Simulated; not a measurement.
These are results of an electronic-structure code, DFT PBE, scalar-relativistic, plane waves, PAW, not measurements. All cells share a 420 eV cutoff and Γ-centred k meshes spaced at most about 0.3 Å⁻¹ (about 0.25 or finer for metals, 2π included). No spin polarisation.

Temperature and zero-point effects are left out.

Two relaxed structures of RbSi2:

A.

```
Rb Si
1.0
    -2.41337    2.41337    7.05399
     2.41337   -2.41337    7.05399
     2.41337    2.41337   -7.05399
Rb Si
2 4
Cartesian
  0.0000 0.0000 0.0000
  0.0000 2.4134 3.5270
  0.0000 0.0000 5.8538
  2.4134 0.0000 2.3268
  2.4134 0.0000 4.7272
  0.0000 0.0000 8.2542
```

B.

```
Rb Si
1.0
     1.97830    1.14217    6.24950
    -1.97830    1.14217    6.24950
     0.00000   -2.28434    6.24950
Rb Si
1 2
Direct
  0.00447 0.00447 0.00447
  0.81337 0.81337 0.81337
  0.51546 0.51546 0.51546
```

Task: Which form is favoured at zero pressure, and by what margin per atom?

Result: B is lower, by 277 meV/atom. A has the ThSi2 type, space group I4_1/amd (No. 141), 27.4 Å³/atom and no gap on its mesh; B has space group R3m (No. 160), 28.2 Å³/atom and no gap. Counting Si atoms around Rb (those within 1.25 times the shortest such distance or 1.15 times the sum of covalent radii), A has Rb 12 and B has Rb 10. A holds Si–Si pairs (shortest 2.40 Å); B holds Si–Si nets (shortest 2.38 Å). The lower one is the more open, so pressure narrows the difference. Even the lower one lies +0.09 eV/atom against the reference forms of the elements (uncorrected), so neither is stable at this level. In A, around Rb lie 4 Si at 3.35 Å and 8 Si at 3.62 Å; Si has 1 Si at 2.40 Å, 2 Si at 2.66 Å, 2 Rb at 3.35 Å and 4 Rb at 3.62 Å. In B, around Rb lie 7 Si at 3.51–3.71 Å, 6 Rb at 3.96 Å and 3 Si at 4.04 Å; Si on its first site is surrounded by 3 Si at 2.38 Å and 4 Rb at 3.51–3.58 Å; Si on its second site has 3 Si at 2.38 Å, 3 Rb at 3.71 Å, 6 Si at 3.96 Å and 3 Rb at 4.04 Å. Both come from invented guesses. The lowest form computed isn't among them: it has space group P-3m1 (No. 164), 27.5 Å³/atom and lies 30 meV/atom below the best shown.

Cells relaxed within their symmetry can be saddle points. Some types were kept out of the candidates beforehand, so the set may lack a known form.
